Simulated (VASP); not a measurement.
# LiF in VASP: work function with PBE

Aim: the work function of LiF with PBE.

All numbers are computed with VASP 6.6.1; they aren't measurements. Logs are shortened: lines on timing, memory, paths and dates and some standing lists are left out, and cuts for length are marked.

## Step 1: Starting point

The cell holds a slab with vacuum, 8 atoms: a = 2.864 Å, b = 2.864 Å, c = 20.075 Å, α = 90.00°, β = 90.00°, γ = 90.00°.

The cell was built by a generator and needn't be a form met in nature.

## Step 2: Work function, PBE

INCAR

```
  PREC = Accurate
  ENCUT = 700
  EDIFF = 1E-6
  ISMEAR = 0
  SIGMA = 0.03
  LREAL = False
  LASPH = True
  NELM = 100
  ALGO = Normal
  ISIF = 2
  LWAVE = False
  LCHARG = True
  LDIPOL = True
  IDIPOL = 3
  DIPOL = 0.5 0.5 0.500
  GGA = PE
  LVHAR = True
  LVACPOTAV = True
  KPAR = 2
```

KPOINTS

```
Automatic mesh
0
Gamma
  9 9 1
```

POSCAR

```
LiF                                     
1.0
    2.8639804900      0.0000000000      0.0000000000
    0.0000000000      2.8639804900      0.0000000000
    0.0000000000      0.0000000000     20.0754200000
  Li              F             
     4     4
Direct
     0.0000000000000000    0.0000000000000000    0.3503938605764147
     0.5000000000000000    0.5000000000000000    0.4488029793677274
     0.0000000000000000    0.0000000000000000    0.5511970206322725
     0.5000000000000000    0.5000000000000000    0.6496061394235854
     0.5000000000000000    0.5000000000000000    0.3470253696710464
     0.0000000000000000    0.0000000000000000    0.4495035284497627
     0.5000000000000000    0.5000000000000000    0.5504964715502374
     0.0000000000000000    0.0000000000000000    0.6529746303289536
```

Potentials or basis: VASP PAW PBE potentials, release 64 (Li_sv, F).

Started as:

```sh
cat potpaw_PBE.64/Li_sv/POTCAR potpaw_PBE.64/F/POTCAR > POTCAR
mpirun -np 2 vasp_std > vasp.out
```

OUTCAR:

```text
PREC = Accurate
   ENCUT = 700
   EDIFF = 1E-6
   ISMEAR = 0
   LREAL = False
   LASPH = True
   NELM = 100
   ISIF = 2
   GGA = PE

 ion  position               nearest neighbor table
   1  0.000  0.000  0.350-   6 1.99   5 2.03   5 2.03   5 2.03   5 2.03
   2  0.500  0.500  0.449-   6 2.03   6 2.03   6 2.03   6 2.03   7 2.04   5 2.04
   3  0.000  0.000  0.551-   7 2.03   7 2.03   7 2.03   7 2.03   6 2.04   8 2.04
   4  0.500  0.500  0.650-   7 1.99   8 2.03   8 2.03   8 2.03   8 2.03
   5  0.500  0.500  0.347-   1 2.03   1 2.03   1 2.03   1 2.03   2 2.04
   6  0.000  0.000  0.450-   1 1.99   2 2.03   2 2.03   2 2.03   2 2.03   3 2.04
   7  0.500  0.500  0.550-   4 1.99   3 2.03   3 2.03   3 2.03   3 2.03   2 2.04
   8  0.000  0.000  0.653-   4 2.03   4 2.03   4 2.03   4 2.03   3 2.04

  LATTYP: Found a simple tetragonal cell.
 ALAT       =     2.8639804900
 C/A-ratio  =     7.0096217729

  Lattice vectors:

 A1 = (   2.8639804900,   0.0000000000,   0.0000000000)
 A2 = (   0.0000000000,   2.8639804900,   0.0000000000)
 A3 = (   0.0000000000,   0.0000000000,  20.0754200000)

Analysis of symmetry for initial positions (statically):
=====================================================================
 Subroutine PRICEL returns:
 Original cell was already a primitive cell.

 Routine SETGRP: Setting up the symmetry group for a
 simple tetragonal supercell.

 Subroutine GETGRP returns: Found 16 space group operations
 (whereof  8 operations were pure point group operations)
 out of a pool of 16 trial point group operations.

The static configuration has the point symmetry C_4v.
 The point group associated with its full space group is D_4h.

Analysis of symmetry for dynamics (positions and initial velocities):
=====================================================================
 Subroutine PRICEL returns:
 Original cell was already a primitive cell.

 Routine SETGRP: Setting up the symmetry group for a
 simple tetragonal supercell.

 Subroutine GETGRP returns: Found 16 space group operations
 (whereof  8 operations were pure point group operations)
 out of a pool of 16 trial point group operations.

The dynamic configuration has the point symmetry C_4v.
 The point group associated with its full space group is D_4h.

 Subroutine INISYM returns: Found 16 space group operations
 (whereof  8 operations are pure point group operations),
 and found     1 'primitive' translations

----------------------------------------------------------------------------------------

                                     Primitive cell

  volume of cell :     164.6663

  direct lattice vectors                    reciprocal lattice vectors
     2.863980490  0.000000000  0.000000000     0.349164390  0.000000000  0.000000000
     0.000000000  2.863980490  0.000000000     0.000000000  0.349164390  0.000000000
     0.000000000  0.000000000 20.075420000     0.000000000  0.000000000  0.049812158

  length of vectors
     2.863980490  2.863980490 20.075420000     0.349164390  0.349164390  0.049812158

  position of ions in fractional coordinates (direct lattice)
     0.000000000  0.000000000  0.350393861
     0.500000000  0.500000000  0.448802979
     0.000000000  0.000000000  0.551197021
     0.500000000  0.500000000  0.649606139
     0.500000000  0.500000000  0.347025370
     0.000000000  0.000000000  0.449503528
     0.500000000  0.500000000  0.550496472
     0.000000000  0.000000000  0.652974630

  ion indices of the primitive-cell ions
   primitive index   ion index
                 1           1
                 2           2
                 3           3
                 4           4
                 5           5
                 6           6
                 7           7
                 8           8

----------------------------------------------------------------------------------------

 KPOINTS: Automatic mesh

Automatic generation of k-mesh.
 Grid dimensions read from file:
 generate k-points for:    9    9    1

 Generating k-lattice:

  Cartesian coordinates                     Fractional coordinates (reciprocal lattice)
     0.038796043  0.000000000  0.000000000     0.111111111  0.000000000  0.000000000
     0.000000000  0.038796043  0.000000000     0.000000000  0.111111111  0.000000000
     0.000000000  0.000000000  0.049812158     0.000000000  0.000000000  1.000000000

  Length of vectors
     0.038796043  0.038796043  0.049812158

  Shift w.r.t. Gamma in fractional coordinates (k-lattice)
     0.000000000  0.000000000  0.000000000

 Subroutine IBZKPT returns following result:
 ===========================================

 Found     15 irreducible k-points:

 Following reciprocal coordinates:
            Coordinates               Weight
  0.000000  0.000000  0.000000      1.000000
  0.111111  0.000000  0.000000      4.000000
  0.222222  0.000000  0.000000      4.000000
  0.333333  0.000000  0.000000      4.000000
  0.444444  0.000000  0.000000      4.000000
  0.111111  0.111111  0.000000      4.000000
  0.222222  0.111111  0.000000      8.000000
  0.333333  0.111111  0.000000      8.000000
  0.444444  0.111111  0.000000      8.000000
  0.222222  0.222222  0.000000      4.000000
  0.333333  0.222222  0.000000      8.000000
  0.444444  0.222222  0.000000      8.000000
  0.333333  0.333333  0.000000      4.000000
  0.444444  0.333333  0.000000      8.000000
  0.444444  0.444444  0.000000      4.000000
   k-points           NKPTS =     15   k-points in BZ     NKDIM =     15   number of bands    NBANDS=     25
   number of dos      NEDOS =    301   number of ions     NIONS =      8
   total plane-waves  NPLWV = 141120
   dimension x,y,z NGX =    28 NGY =   28 NGZ =  180
   dimension x,y,z NGXF=    56 NGYF=   56 NGZF=  360
   ions per type =               4   4
   NGX,Y,Z   is equivalent  to a cutoff of  16.25, 16.25, 14.91 a.u.
   NGXF,Y,Z  is equivalent  to a cutoff of  32.51, 32.51, 29.81 a.u.
 SYSTEM =  unknown system
   PREC   = accura    normal or accurate (medium, high low for compatibility)
   ISTART =      0    job   : 0-new  1-cont  2-samecut
   ICHARG =      2    charge: 1-file 2-atom 10-const
   ISPIN  =      1    spin polarized calculation?
   LNONCOLLINEAR =      F non collinear calculations
   LSORBIT =      F    spin-orbit coupling
   LASPH  =      T    aspherical Exc in radial PAW
   ENCUT  =  700.0 eV  51.45 Ry    7.17 a.u.   6.18  6.18 43.31*2*pi/ulx,y,z
   NELM   =    100;   NELMIN=  2; NELMDL= -5     # of ELM steps
   EDIFF  = 0.1E-05   stopping-criterion for ELM
   LREAL  =      F    real-space projection
   EDIFFG = 0.1E-04   stopping-criterion for IOM
   NSW    =      0    number of steps for IOM
   IBRION =     -1    ionic relax: 0-MD 1-quasi-New 2-CG
   NFREE  =      0    steps in history (QN), initial steepest desc. (CG)
   ISIF   =      2    stress and relaxation
   ISYM   =      2    0-nonsym 1-usesym 2-fastsym
   POTIM  = 0.5000    time-step for ionic-motion
   TEBEG  =    0.0;   TEEND  =   0.0 temperature during run
   PSTRESS=    0.0 pullay stress
   NELECT =      40.0000    total number of electrons
   NUPDOWN=      -1.0000    fix difference up-down
   EMIN   =  10.00;   EMAX   =-10.00  energy-range for DOS
   EFERMI =   0.00;   METHOD = LEGACY
   ISMEAR =     0;   SIGMA  =   0.03  broadening in eV -4-tet -1-fermi 0-gaus
   EFERMI_NEDOS =   21; number of points for ismear=-14 and -15
   IALGO  =     38    algorithm
   IMIX   =      4    mixing-type and parameters
     AMIX     =   0.40;   BMIX     =  1.00
     AMIX_MAG =   1.60;   BMIX_MAG =  1.00
  volume/ion in A,a.u.               =      20.58       138.90
  Fermi-wavevector in a.u.,A,eV,Ry     =   1.021472  1.930303 14.196395  1.043406
  Thomas-Fermi vector in A             =   2.155099
   LORBIT       =      0    0 simple, 1 ext, 2 COOP (PROOUT), +10 PAW based schemes
   GGA     = PE    functional components
   LHFCALC =     F    Hartree Fock is set to
   AEXX    =    0.0000 exact exchange contribution
   IVDW    =     0    specifies the selected vdW correction
   LEPSILON=     F    determine dielectric tensor
   LRPA    =     F    only Hartree local field effects (RPA)
 non-spin polarized calculation
 Gauss-broadening in eV      SIGMA  =   0.03
  energy-cutoff  :      700.00
  volume of cell :      164.67
 maximum number of plane-waves:      6964
 NGX is ok and might be reduce to    28
   NGX = 13   NGY = 13   NGZ = 87

 dipolmoment           0.000000      0.000000      0.000000 electrons x Angstroem

 number of electron      39.9999982 magnetization

 dipolmoment           0.000000      0.000000     -0.000000 electrons x Angstroem

 Free energy of the ion-electron system (eV)
  ---------------------------------------------------
  ext. energy  EPLUGINS =         0.00000000
  ---------------------------------------------------
  free energy    TOTEN  =       -38.28389605 eV

  energy without entropy =      -38.28389605  energy(sigma->0) =      -38.28389605

 E-fermi :  -4.7375     XC(G=0):  -4.5736

 val. band max:       -4.9878145840   @ k =   0.4444   0.0000   0.0000
 cond. band min:       1.8587259817   @ k =   0.0000   0.0000   0.0000
 fundamental gap:      6.8465405657
 Fermi energy:        -4.7374784137

 k-point     1 :       0.0000    0.0000    0.0000
  band No.  band energies     occupation
      1     -46.1895      2.00000
      2     -46.1885      2.00000
      3     -46.0852      2.00000
      4     -46.0546      2.00000
      5     -24.9969      2.00000
      6     -24.7011      2.00000
[... 17 lines left out ...]
     24       4.2336      0.00000
     25       4.4020      0.00000

 k-point     2 :       0.1111    0.0000    0.0000
  band No.  band energies     occupation
      1     -46.1869      2.00000
      2     -46.1860      2.00000
      3     -46.0824      2.00000
      4     -46.0536      2.00000
      5     -24.9709      2.00000
      6     -24.6888      2.00000
[... 356 lines left out ...]
 k-point    15 :       0.4444    0.4444    0.0000
  band No.  band energies     occupation
      1     -46.1538      2.00000
      2     -46.1538      2.00000
      3     -46.0403      2.00000
      4     -46.0393      2.00000
      5     -24.4699      2.00000
      6     -24.4589      2.00000
[... 17 lines left out ...]
     24       9.2285      0.00000
     25       9.6068      0.00000

------------------------ aborting loop because EDIFF is reached ----------------------------------------

  FORCE on cell =-STRESS in cart. coord.  units (eV):
  Direction    XX          YY          ZZ          XY          YZ          ZX
  --------------------------------------------------------------------------------------
  -------------------------------------------------------------------------------------
  Total       -1.4995645     -1.4995645     -0.2590011      0.0000000      0.0000000      0.0000000
  in kB      -14.5905275    -14.5905275     -2.5200398      0.0000000      0.0000000      0.0000000
  external PRESSURE =     -10.5670316 kB  Pullay stress =       0.0000000 kB

 VOLUME and BASIS-vectors are now :
 -----------------------------------------------------------------------------
  energy-cutoff  :      700.00
  volume of cell :      164.67
      direct lattice vectors                 reciprocal lattice vectors
     2.863980490  0.000000000  0.000000000     0.349164390  0.000000000  0.000000000
     0.000000000  2.863980490  0.000000000     0.000000000  0.349164390  0.000000000
     0.000000000  0.000000000 20.075420000     0.000000000  0.000000000  0.049812158

 POSITION                                       TOTAL-FORCE (eV/Angst)
 -----------------------------------------------------------------------------------
      0.00000      0.00000      7.03430        -0.000000     -0.000000     -0.003238
      1.43199      1.43199      9.00991        -0.000000     -0.000000     -0.000616
      0.00000      0.00000     11.06551        -0.000000      0.000000      0.000616
      1.43199      1.43199     13.04112        -0.000000      0.000000      0.003238
      1.43199      1.43199      6.96668         0.000000     -0.000000     -0.002595
      0.00000      0.00000      9.02397         0.000000      0.000000     -0.002145
      1.43199      1.43199     11.05145        -0.000000     -0.000000      0.002145
      0.00000      0.00000     13.10874        -0.000000      0.000000      0.002595
 -----------------------------------------------------------------------------------
    total drift:                                0.000000      0.000000      0.000000

  FREE ENERGIE OF THE ION-ELECTRON SYSTEM (eV)
  ---------------------------------------------------
  free  energy   TOTEN  =       -38.2838960491 eV

  energy  without entropy=      -38.2838960491  energy(sigma->0) =      -38.28389605

 vacuum level on the upper side and lower side of the slab         2.684         2.684
```

Run time: 43 s. Hardware: 2 MPI ranks of Intel Xeon 6975P-C (Granite Rapids), shared host; peak memory 0.38 GiB.

What came out:

```yaml
Free_energy: -38.2839 eV
Largest_force: 0.003 eV/Å
Band_gap_on_the_k_mesh: 6.85 eV, indirect (least direct gap 6.95 eV)
Ionisation_potential_of_the_upper_face: 7.67 eV
```

Forces in eV/Å, atoms in the order of the input:
```
Li   0.000  0.000 -0.003
Li   0.000  0.000 -0.001
Li   0.000  0.000  0.001
Li   0.000  0.000  0.003
F    0.000  0.000 -0.003
F    0.000  0.000 -0.002
F    0.000  0.000  0.002
F    0.000  0.000  0.003
```

Levels at points of the mesh, in eV from the valence-band top:
```tsv
k point	band 18	band 19	band 20	band 21	band 22	band 23
(0.00, 0.00, 0.00)	-0.19	-0.10	-0.10	6.85	6.91	8.14
```

PBE gaps usually lie below the measured ones, often by a third to a half.
